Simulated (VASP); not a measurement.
## InSb in VASP 6.6.1, single-point calculation

INCAR

```
IBRION = -1
LASPH = .TRUE.
LREAL = .FALSE.
NSW = 0
EDIFF = 1E-5
LWAVE = .FALSE.
ENCUT = 520
ISMEAR = -1
NBANDS = 16
LCHARG = .FALSE.
ISIF = 2
PREC = Accurate
NELM = 120
METAGGA = SCAN
SIGMA = 0.02
```

KPOINTS

```
KPOINTS created by Atomic Simulation Environment
0
Gamma
6 6 6
0 0 0
```

POSCAR

```
In Sb
 1.0000000000000000
    -0.0874536802000000    3.1920593279000000    3.1920593279000000
     3.1920593279000000   -0.0874536802000000    3.1920593279000000
     3.1920593279000000    3.1920593279000000   -0.0874536802000000
 In  Sb
   1   1
Cartesian
 -0.0161570735477885 -0.0161570735477885 -0.0161570735477885
  1.5903233174477889  1.5903233174477889  1.5903233174477887
```

The recommended PBE PAW datasets give the neutral cell 18 valence electrons.

Command

```
mpirun -np 1 vasp_std
```

OSZICAR

```
N       E                     dE             d eps       ncg     rms          rms(c)
DAV:   1     0.489781332166E+02    0.48978E+02   -0.80949E+03  1032   0.115E+03
DAV:   2    -0.660336532102E+02   -0.11501E+03   -0.11133E+03  1144   0.290E+02
DAV:   3    -0.735242200487E+02   -0.74906E+01   -0.74626E+01  1344   0.753E+01
DAV:   4    -0.737459848594E+02   -0.22176E+00   -0.22172E+00  1280   0.147E+01
DAV:   5    -0.737576006420E+02   -0.11616E-01   -0.11616E-01  1536   0.270E+00    0.345E+00
DAV:   6    -0.709349021048E+02    0.28227E+01   -0.13060E+00  1184   0.213E+01    0.198E+00
DAV:   7    -0.708926748405E+02    0.42227E-01   -0.11428E-01  1096   0.377E+00    0.139E+00
DAV:   8    -0.708962649041E+02   -0.35901E-02   -0.56517E-02  1080   0.264E+00    0.875E-01
DAV:   9    -0.708980051077E+02   -0.17402E-02   -0.11371E-02  1568   0.104E+00    0.927E-01
DAV:  10    -0.708988150535E+02   -0.80995E-03   -0.64555E-04  1248   0.443E-01    0.150E+00
DAV:  11    -0.708971835745E+02    0.16315E-02   -0.35507E-03  1248   0.970E-01    0.558E-02
DAV:  12    -0.708970296986E+02    0.15388E-03   -0.22205E-04  1200   0.171E-01    0.315E-02
DAV:  13    -0.708970444459E+02   -0.14747E-04   -0.23874E-05  1352   0.581E-02    0.403E-02
DAV:  14    -0.708969841457E+02    0.60300E-04   -0.59694E-06   704   0.250E-02    0.743E-03
DAV:  15    -0.708970046159E+02   -0.20470E-04   -0.14241E-06   560   0.101E-02    0.105E-02
DAV:  16    -0.708969847636E+02    0.19852E-04   -0.73155E-07   560   0.745E-03    0.831E-04
DAV:  17    -0.708969846529E+02    0.11071E-06   -0.19690E-07   544   0.443E-03
   1 F= -.70896985E+02 E0= -.70896983E+02  d E =-.283730E-05
```

From OUTCAR

```
k-points           NKPTS =     32   k-points in BZ     NKDIM =     32   number of bands    NBANDS=     16

   NELECT =      18.0000    total number of electrons

   dimension x,y,z NGX =    36 NGY =   36 NGZ =   36
   dimension x,y,z NGXF=    72 NGYF=   72 NGZF=   72

  energy-cutoff  :      520.00
  volume of cell :       67.72
      direct lattice vectors                 reciprocal lattice vectors
    -0.087453680  3.192059328  3.192059328    -0.150344138  0.154579184  0.154579184
     3.192059328 -0.087453680  3.192059328     0.154579184 -0.150344138  0.154579184
     3.192059328  3.192059328 -0.087453680     0.154579184  0.154579184 -0.150344138

 k-points in reciprocal lattice and weights: KPOINTS created by Atomic Simulation Env
   0.00000000  0.00000000  0.00000000       0.005
   0.16666667  0.00000000  0.00000000       0.028
   0.33333333  0.00000000 -0.00000000       0.028
   0.50000000  0.00000000 -0.00000000       0.014
   0.16666667  0.16666667 -0.00000000       0.028
   0.33333333  0.16666667 -0.00000000       0.056
   0.50000000  0.16666667 -0.00000000       0.056
  -0.33333333  0.16666667  0.00000000       0.056
   ...

 E-fermi :   5.0549

 k-point     1 :       0.0000    0.0000    0.0000
  band No.  band energies     occupation
      1     -10.0509      2.00000
      2     -10.0509      2.00000
      3     -10.0505      2.00000
      4      -9.9491      2.00000
      5      -9.9490      2.00000
      6      -6.1873      2.00000
      7       4.7610      2.00000
      8       4.8998      1.99914
      9       4.8998      1.99914
     10       5.2189      0.00055
     11       7.9131      0.00000
     12       7.9131      0.00000
     13       8.2519      0.00000
     14      10.9745      0.00000
     15      13.6358      0.00000
     16      13.6358      0.00000

 k-point     2 :       0.1667    0.0000    0.0000
  band No.  band energies     occupation
      1     -10.0635      2.00000
      2     -10.0451      2.00000
      3     -10.0447      2.00000
      4      -9.9498      2.00000
      5      -9.9490      2.00000
      6      -5.9302      2.00000
      7       2.3488      2.00000
      8       4.5616      2.00000
      9       4.7994      1.99999
     10       6.0661      0.00000
     11       8.4142      0.00000
     12       8.5527      0.00000
     13       8.9076      0.00000
     14      12.0550      0.00000
     15      12.5381      0.00000
     16      12.7993      0.00000

 k-point     3 :       0.3333    0.0000   -0.0000
  band No.  band energies     occupation
      1     -10.0880      2.00000
      2     -10.0346      2.00000
      3     -10.0345      2.00000
      4      -9.9503      2.00000
      5      -9.9475      2.00000
      6      -5.2644      2.00000
      7       0.1040      2.00000
      8       4.0784      2.00000
      9       4.2802      2.00000
     10       5.8255      0.00000
     11       8.9342      0.00000
     12       9.0024      0.00000
     13      10.9863      0.00000
     14      11.9990      0.00000
     15      12.8078      0.00000
     16      13.3874      0.00000

 ...

  Total        0.4885986      0.4885986      0.4885986      0.3210865      0.3210865      0.3210865
  in kB       11.5593532     11.5593532     11.5593532      7.5963216      7.5963216      7.5963216
  external PRESSURE =      11.5593532 kB  Pullay stress =       0.0000000 kB

 POSITION                                       TOTAL-FORCE (eV/Angst)
 -----------------------------------------------------------------------------------
      6.28051      6.28051      6.28051         0.011384      0.011384      0.011384
      1.59032      1.59032      1.59032        -0.011384     -0.011384     -0.011384
 -----------------------------------------------------------------------------------
    total drift:                                0.020155      0.020155      0.020155

  FREE ENERGIE OF THE ION-ELECTRON SYSTEM (eV)
  ---------------------------------------------------
  free  energy   TOTEN  =       -70.8969846529 eV

  energy  without entropy=      -70.8969818156  energy(sigma->0) =      -70.89698323
```

It converged. Results: gap between bands v and c on the k mesh 0.30 eV; least direct gap on the k mesh 0.32 eV; pressure 1.2 GPa; largest force 0.02 eV/Å. Band v is the last that the valence electrons fill when counted band by band, and c is the next.

On sound settings PBE gives a gap of 0.29 eV on its mesh and a pressure of 3.4 GPa for the intended cell.

The run took about 2.3 min on one core of a shared host (Intel Xeon Platinum 8488C) and held 0.23 GiB at most.
